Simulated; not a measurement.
Computed with DFT PBE, scalar-relativistic, plane waves, PAW. Settings: cutoff 420 eV, Γ-centred meshes spaced at most about 0.3 Å⁻¹, and about 0.25 Å⁻¹ or finer for metals (2π included), Gaussian smearing. No spin polarisation.

All energies are static (0 K, no zero-point motion).

Task: Order these relaxed structures of AlB5P6 by energy, lowest first, with the energy over the lowest of them.
1.

```xyz
12
Lattice="3.2934 0.0000 0.0000 -1.6467 2.8522 0.0000 0.0000 0.0000 16.6337" Properties=species:S:1:pos:R:3 pbc="T T T"
Al    0.0000    0.0000    8.2538
B     0.0000    0.0000   16.6228
B     0.0000    1.9015   14.0077
B     1.6467    0.9507   11.4021
B     0.0000    1.9015    5.2192
B     1.6467    0.9507    2.6030
P     0.0000    0.0000   14.6503
P     0.0000    1.9015   12.0342
P     1.6467    0.9507    9.4294
P     0.0000    0.0000    5.8640
P     0.0000    1.9015    3.2436
P     1.6467    0.9507    0.6306
```

2.

```xyz
12
Lattice="5.7523 0.0000 0.0000 -2.8761 4.9816 0.0000 0.0000 0.0000 5.4870" Properties=species:S:1:pos:R:3 pbc="T T T"
Al    0.0000    0.0000    2.7387
B     2.8761    1.6605    2.7392
B     0.0000    3.3211    2.7392
B     0.9913    1.7171    0.0062
B    -1.8848    3.2646    0.0062
B     3.7696    0.0000    0.0062
P     2.8761    1.6605    4.7632
P     0.0000    3.3211    4.7632
P     0.0000    0.0000    5.0374
P     1.0853    1.8799    2.0023
P    -1.7908    3.1018    2.0023
P     3.5816    0.0000    2.0023
```

3.

```xyz
12
Lattice="3.2994 0.0000 0.0000 0.0000 3.2994 0.0000 0.0000 0.0000 14.4040" Properties=species:S:1:pos:R:3 pbc="T T T"
Al    0.0000    0.0000    7.2020
B     0.0000    0.0000   12.1545
B     1.6497    1.6497    0.0000
B     0.0000    0.0000    2.2495
B     1.6497    1.6497    4.4993
B     1.6497    1.6497    9.9047
P     1.6497    0.0000   13.2795
P     0.0000    1.6497    1.1245
P     1.6497    0.0000    3.3739
P     0.0000    1.6497    5.6053
P     1.6497    0.0000    8.7987
P     0.0000    1.6497   11.0301
```

Result: 3 (0 meV/atom), 2 (14 meV/atom), 1 (26 meV/atom). Forms: cell 3 P-4m2; cell 2 P31m; cell 1 P3m1. Counting P atoms around Al and B (those within 1.25 times the shortest such distance or 1.15 times the sum of covalent radii): cell 3 has Al 4, B 4; cell 2 has Al 4, B 4; cell 1 has Al 4, B 4. All come from invented guesses.

The k mesh leaves some 4 meV/atom of noise in the energy of each metallic cell. Cells relaxed within their symmetry can be saddle points. Some structure types and database cells were kept out of the candidates from the start, so a known form may be missing.
